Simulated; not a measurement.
Theory: DFT PBE, scalar-relativistic, plane waves, PAW. Settings: cutoff 420 eV, Γ-centred meshes spaced at most about 0.3 Å⁻¹, and about 0.25 Å⁻¹ or finer for metals (2π included), Gaussian smearing. No spin polarisation.

These are static total energies at zero pressure.

Compare these two cells of Na4AlO, each relaxed at this level.

A.

```
Na Al O
1.0
     6.56857    0.00000    0.00000
     0.00000    6.56857    0.00000
     0.00000    0.00000    6.06225
Na Al O
8 2 2
Cartesian
  4.9766 2.4443 0.0000
  1.5920 4.1243 0.0000
  2.4443 1.5920 0.0000
  1.5920 2.4443 3.0311
  4.9766 4.1243 3.0311
  4.1243 4.9766 0.0000
  4.1243 1.5920 3.0311
  2.4443 4.9766 3.0311
  0.0000 0.0000 4.5467
  0.0000 0.0000 1.5156
  3.2843 3.2843 4.5467
  3.2843 3.2843 1.5156
```

B.

```
Na Al O
1.0
     6.14250    0.00000    0.00000
     0.00000    6.14250    0.00000
     0.00000    0.00000    7.70843
Na Al O
8 2 2
Direct
  0.50000 0.50000 0.29830
  0.50000 0.50000 0.70169
  0.00000 0.00000 0.70169
  0.00000 0.00000 0.29830
  0.80809 0.30809 0.00000
  0.19191 0.69191 0.00000
  0.30809 0.19191 0.00000
  0.69191 0.80809 0.00000
  0.00000 0.50000 0.50000
  0.50000 0.00000 0.50000
  0.50000 0.50000 0.00000
  0.00000 0.00000 0.00000
```

Question: Which would you expect to be lower, and how large is the difference?

Answer: A is lower, by 27 meV/atom. A has space group P4/mcc (No. 124), 21.8 Å³/atom and no gap on its mesh; B has space group P4/mbm (No. 127), 24.2 Å³/atom and no gap. Counting Al or Na atoms around O (for each partner element, those within 1.25 times its shortest distance or 1.15 times the sum of covalent radii, where it is the nearest in units of that sum or under 1.3), A has O 8 and B has O 6. The denser one is the lower, and pressure would at first widen the difference. In A, Na is surrounded by 2 O at 2.42 Å, 2 Na at 2.67 Å, 2 Na at 3.26 Å, 2 Al at 3.29 Å, 3 Na at 3.47–3.60 Å and 1 Na at 3.78 Å; Al has 2 Al at 3.03 Å and 8 Na at 3.29 Å; O has 8 Na at 2.42 Å and 2 O at 3.03 Å. In B, around Na on a site of symmetry 4 lie 1 O at 2.30 Å, 5 Na at 3.11–3.20 Å and 4 Al at 3.44 Å; around Al lie 8 Na at 3.44 Å; around O lie 6 Na at 2.23–2.30 Å; 1 more site not described. Both come from invented guesses. The lowest form computed isn't among them: it has space group Immm (No. 71), 25.7 Å³/atom and lies 147 meV/atom below the best shown.

The k mesh leaves some 4 meV/atom of noise in the energy of each metallic cell. Cells relaxed within their symmetry can be saddle points. Some candidate types were left out of the draw beforehand, so a known form may be missing.
